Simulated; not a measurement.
The calculation used DFT PBE, scalar-relativistic, plane waves, PAW. All cells share a 420 eV cutoff and Γ-centred k meshes spaced at most about 0.3 Å⁻¹ (about 0.25 or finer for metals, 2π included). No spin polarisation.

Temperature and zero-point effects are left out.

Compare these two cells of Li₂AlH₅, each relaxed at this level.

1.

```
Li Al H
1.0
     4.30597    0.00000    0.00000
    -2.15299    3.72908    0.00000
     0.00000    0.00000    8.87274
Li Al H
2 1 5
Direct
  0.00000 0.00000 0.81328
  0.00000 0.00000 0.18672
  0.00000 0.00000 0.50000
  0.33333 0.66667 0.54565
  0.66667 0.33333 0.45435
  0.33333 0.66667 0.45435
  0.66667 0.33333 0.54565
  0.00000 0.00000 0.00000
```

2.

```
Li Al H
1.0
     3.08277    0.00000    0.00000
    -1.54138    2.66976    0.00000
     0.00000    0.00000    8.14174
Li Al H
2 1 5
Direct
  0.33333 0.66667 0.85916
  0.66667 0.33333 0.43244
  0.00000 0.00000 0.15287
  0.33333 0.66667 0.09325
  0.00000 0.00000 0.92484
  0.50396 0.49604 0.63631
  0.50396 0.00792 0.63631
  0.99208 0.49604 0.63631
```

Question: Which would you expect to be lower, and how large is the difference?

Answer: Cell 2 is lower, by 20 meV/atom. Cell 1 has space group P6/mmm (No. 191), 17.8 Å³/atom and a gap of 0.07 eV on its mesh; cell 2 has space group P3m1 (No. 156), 8.4 Å³/atom and no gap. Counting H atoms around Al and Li (those within 1.25 times the shortest such distance or 1.15 times the sum of covalent radii; the shortest distance is added where it is long for a bond; a slash parts the counts of unlike sites), cell 1 has Li 1, Al 12 from 2.5 Å and cell 2 has Li 3/7, Al 4. Cell 1 holds H–H pairs (shortest 0.81 Å); in cell 2 the shortest H–H distance is 1.50 Å. Even the lower one lies +0.29 eV/atom against the reference forms of the elements (uncorrected), so neither is stable at this level. In cell 1, Li has 1 H at 1.66 Å and 1 Al at 2.78 Å; Al has 12 H at 2.52 Å and 2 Li at 2.78 Å; H on a site of symmetry 3m has 1 H at 0.81 Å, 3 H at 2.49 Å, 3 Al at 2.52 Å and 3 H at 2.61 Å; 1 more site not described. In cell 2, Li on its first site is surrounded by 4 H at 1.86–1.91 Å and 3 H at 2.03 Å; around Al lie 4 H at 1.84–1.86 Å; H on a site of symmetry 3m has 3 Al at 1.84 Å, 1 Li at 1.91 Å and 3 H at 2.25 Å; 3 more sites not described. Both come from invented guesses.

The k mesh leaves some 4 meV/atom of noise in the energy of each metallic cell. Weakly bound directions are ill-defined at this level, which has no dispersion term (P6/mmm), and this can change margins and order among such cells. With hydrogen, zero-point motion can shift such differences by 10 meV/atom or more. Cells relaxed within their symmetry can be saddle points.
